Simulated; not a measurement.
Structures of As₃P: which is lowest?

Plane-wave DFT with scalar-relativistic PAW potentials, cutoff 420 eV, Γ-centred meshes chosen by cell and gap, Gaussian smearing with energies taken to zero width. Every cell was relaxed (cell and atoms) in a run of its own, within the symmetry of its start. Functional: PBE.

Relaxed structures (starts from databases or built by putting these elements on another compound's sites):
A. P6_3/mmc, 8 atoms in the computed cell, a = 4.444 Å, c = 9.528 Å; sites (symmetry × multiplicity) P -6m2 × 2, As -6m2 × 2 + 3m. × 4; start: built
B. P6_3/mmc, 8 atoms in the computed cell, a = 7.835 Å, c = 4.479 Å; sites (symmetry × multiplicity) P -6m2 × 2, As mm2 × 6; start: built
C. R-3c, 8 atoms in the computed cell, a = 6.080 Å, c = 14.565 Å; sites (symmetry × multiplicity) P -3. × 6, As .2 × 18; start: built
D. P4/mmm, 4 atoms in the computed cell, a = 4.669 Å, c = 3.303 Å; sites (symmetry × multiplicity) P 4/mmm × 1, As 4/mmm × 1 + mmm. × 2; start: built
E. Pm-3n, 8 atoms in the computed cell, a = 5.293 Å; sites (symmetry × multiplicity) P m-3. × 2, As -4m.2 × 6; start: built

Question: Rank them by energy. Could pressure change the order?

Answer:
| structure | group | E − E(lowest) (meV/atom) | V (Å³/atom) | gap on mesh (eV) |
| --- | --- | --- | --- | --- |
| C | R-3c | 0.0 | 19.43 | 0.00 |
| B | P6_3/mmc | 42 | 29.76 | 0.00 |
| A | P6_3/mmc | 108 | 20.37 | 0.00 |
| D | P4/mmm | 208 | 18.00 | 0.00 |
| E | Pm-3n | 370 | 18.53 | 0.00 |

C is lowest, 42 meV/atom under B. D is denser by 1.43 Å³/atom, so pressure favours it: ΔE/ΔV, with ΔE in eV and 1 eV/Å³ = 160.2 GPa, gives about 23 GPa for equal enthalpy if both cells were rigid; at such pressures compression changes ΔV much, so this is a scale only. Other structures may lie lower than all of these, and vibrations aren't counted.

Run times: 5 timed runs behind this (PBE cell relaxation; inputs of 4 to 8 atoms) needed 62 s to 7.9 min of wall time each (median 87 s), on one thread of Arm Neoverse V2 (where recorded). Launch command of the longest: `dft run input.yaml --threads 1 --pin off --max-ram 2560MiB --backend cpu --events-out ev --progress --plain --runs-dir out`. Some hosts were shared with other jobs. The program was a development build.
